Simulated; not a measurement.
# CdS: a single-point run

Aim: a sound single-point run of CdS. The structure is shown as the input types it. The cell is built on a prototype (CsCl type) and needn't be the phase found in nature.

Program: an electronic-structure code. Level of theory: density functional or hybrid calculation with the settings of its input, plane waves (as first typed). These are calculated values, not measurements.

3 further runs of the same task are left out: 3 that didn't finish.

## Step 1: The system as given

Symmetry: Pm-3m, No. 221, cubic system. Conventional cell: a = 3.387 Å, b = 3.387 Å, c = 3.387 Å, α = 90.00°, β = 90.00°, γ = 90.00°. Cd (site symmetry m-3m) is surrounded by 8 S at 2.93 Å. S (site symmetry m-3m) has 8 Cd at 2.93 Å as nearest neighbours.

Coordinates:

```
Cd S
1.0
     3.38691    0.00000    0.00000
     0.00000    3.38691    0.00000
     0.00000    0.00000    3.38691
Cd S
1 1
Direct
  0.00000 0.00000 0.00000
  0.50000 0.50000 0.50000
```

## Step 2: Input and run

input.yaml reads:

```yaml
crystal:
  lattice:
    - [3.3869086123, 0.0, 0.0]
    - [0.0, 3.3869086123, 0.0]
    - [0.0, 0.0, 3.3869086123]
  atoms:
    - { symbol: Cd, position: [0.0, 0.0, 0.0] }
    - { symbol: S, position: [0.5, 0.5, 0.5] }
kpoints:
  mp_grid: { grid: [2, 4, 6] }
hamiltonian:
  xc: pbe
scf:
  occupations: { method: fermi_dirac, width: 0.02 }
  n_extra_bands: 4
output:
  forces: true
  stress: true
  eigenvalues: true
```

Command:

```bash
$ dft run input.yaml --threads 4 --pin off --max-ram 3686MiB --backend cpu --events-out ev --progress --plain --runs-dir out
```

Q: Will this input give a usable result? If not, why, and what should change?

This run ends as converged, with warnings (symmetry narrowed by mesh). Its log warns: «crystal.symmetry: narrowed to the stabiliser of the k-point mesh — unitary ops 48 → 8; excluded 40 operations that carry a point of the 2×4×6 mesh (shift [0, 0 ...»

In the input, kpoints.mp_grid.grid is [2, 4, 6]. Unequal divisions along equivalent axes break the crystal's symmetry in the sampling.

To check: set kpoints.mp_grid.grid to [6, 6, 6].

Cost: of two timed runs behind this (inputs of 2 atoms), the shorter needed 0.29 s of wall time and the longer 0.33 s, on 4 threads (processor not recorded). Of these: PBE single point, 0.29 s. The program was a development build.
